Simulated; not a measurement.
Space group P6_3/mmc (No. 194). a = 3.814 Å, b = 3.814 Å, c = 6.665 Å, α = 90.00°, β = 90.00°, γ = 120.00°
```tsv
atom	site	symmetry	x	y	z
Zr	2a	-3m.	0.0000	0.0000	0.0000
As	2d	-6m2	0.3333	0.6667	0.7500
```

Equation of state of this ZrAs structure (not necessarily the ground state), with shape and atoms relaxed at each volume where symmetry leaves them free. It has no gap at any of these volumes. These are results of DFT PBE, scalar-relativistic, plane waves, PAW, not measurements.

Cutoff 420 eV; k points 12×12×8 on the computed 4-atom cell (Γ-centred); Gaussian smearing, width 0.10 eV; no spin polarisation.

| V (Å³/atom) | E − E(largest V) (meV/atom) | P (GPa) |
| --- | --- | --- |
| 18.476 | 69.67 | 18.51 |
| 19.105 | 7.96 | 12.84 |
| 19.735 | -32.69 | 7.91 |
| 20.365 | -55.27 | 3.67 |
| 20.995 | -62.33 | 0.02 |
| 21.625 | -56.07 | -3.10 |
| 22.255 | -38.40 | -5.76 |
| 23.094 | 0.00 | -8.69 |

Question: Fit a third-order Birch–Murnaghan equation, E = E0 + (9V0B0/16)·[(x − 1)³B0' + (x − 1)²(6 − 4x)] with x = (V0/V)^(2/3), to E(V).

Answer: V0 = 21.00 Å³/atom, B0 = 112 GPa, B0' = 4.1.

The cell was reached from a generator's guess, though it ends in a space group that the Crystallography Open Database lists for this formula.

One of the runs behind this, the PBE cell relaxation (4 atoms in its input), took 16 s of wall time on one thread of Intel Xeon 6975P-C (Granite Rapids), with a peak memory of 0.55 GiB. Command: `dft run input.yaml --threads 1 --pin off --max-ram 3072MiB --backend cpu --events-out ev --progress --plain --runs-dir out`. The host was shared, and the program was a development build.
